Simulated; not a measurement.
K2Te in the antifluorite structure, relaxed with r2SCAN: 8 runs, each a construction of maximally localised Wannier functions. Space group Fm-3m (No. 225), cubic; conventional cell a = 8.182 Å, 45.64 Å³ an atom. Around Te lie 8 K at 3.54 Å; around K lie 4 Te at 3.54 Å. (Simulation; spin polarisation is off.)

```yaml
crystal:
  lattice:
    - [0.00000, 4.09087, 4.09087]
    - [4.09087, 0.00000, 4.09087]
    - [4.09087, 4.09087, 0.00000]
  atoms:
    - { symbol: Te, position: [0.00000, 0.00000, 0.00000] }
    - { symbol: K, position: [0.25000, 0.25000, 0.25000] }
    - { symbol: K, position: [0.75000, 0.75000, 0.75000] }
```

Windows count from the top of the filled bands; a dash means that no such window was set (without an outer window there is no disentanglement). Rows marked drawn have settings drawn at random (some not listed).

```
functional  SCF mesh  trial orbitals  functions   mesh  window (eV)  frozen (eV)  settings  Ω total (Å²)  Ω invariant (Å²)  largest spread (Å²)  least projectability  interpolation miss of the model's filled bands (eV, to the nearest computed level)
       PBE     4×4×4      Te s, Te p          4  4×4×4            –            –    chosen          9.43              7.92                 2.36                  0.93                                                                               0.017
       PBE     4×4×4      Te s, Te p          4  2×2×2            –            –    chosen          7.61              6.31                 1.90                  0.95                                                                               0.318
       PBE     4×4×4      Te s, Te p          4  6×6×6            –            –    chosen          9.83              8.30                 2.46                  0.93                                                                               0.003
       PBE     4×4×4            Te p          3  4×4×4            –            –    chosen          9.17              9.09                 3.06                  0.93                                                                               0.017
    r2SCAN     4×4×4      Te s, Te p          4  4×4×4            –            –    chosen          9.19              7.67                 2.30                  0.94                                                                               0.013
     HSE06     4×4×4      Te s, Te p          4  4×4×4            –            –    chosen          9.14              7.62                 2.29                  0.95                                                                                   –
     HSE06     4×4×4            Te p          3  4×4×4            –            –    chosen          8.89              8.83                 2.96                  0.94                                                                                   –
       PBE     4×4×4            Te p          3  5×5×5            –            –     drawn          9.45              9.38                 3.15                  0.93                                                                               0.007
```

For Te s, Te p with PBE the spread goes 7.61 Å² (2×2×2), 9.43 Å² (4×4×4), 9.83 Å² (6×6×6): finite differences on a coarse mesh understate it.

No spin-orbit coupling is included; it can move band edges with weight on the heavy atoms by tenths of an eV.

Timing: 8 timed runs behind this (inputs of 3 atoms) took 1.7 to 70 s of wall time each (median 2.8 s), on 4 threads of Arm Neoverse V2. Launch command: `dft run input.yaml --threads 4 --pin off --max-ram 3686MiB --backend cpu --events-out ev --progress --plain --runs-dir out`. The hosts were shared, so the times are rough. The program was a development build.
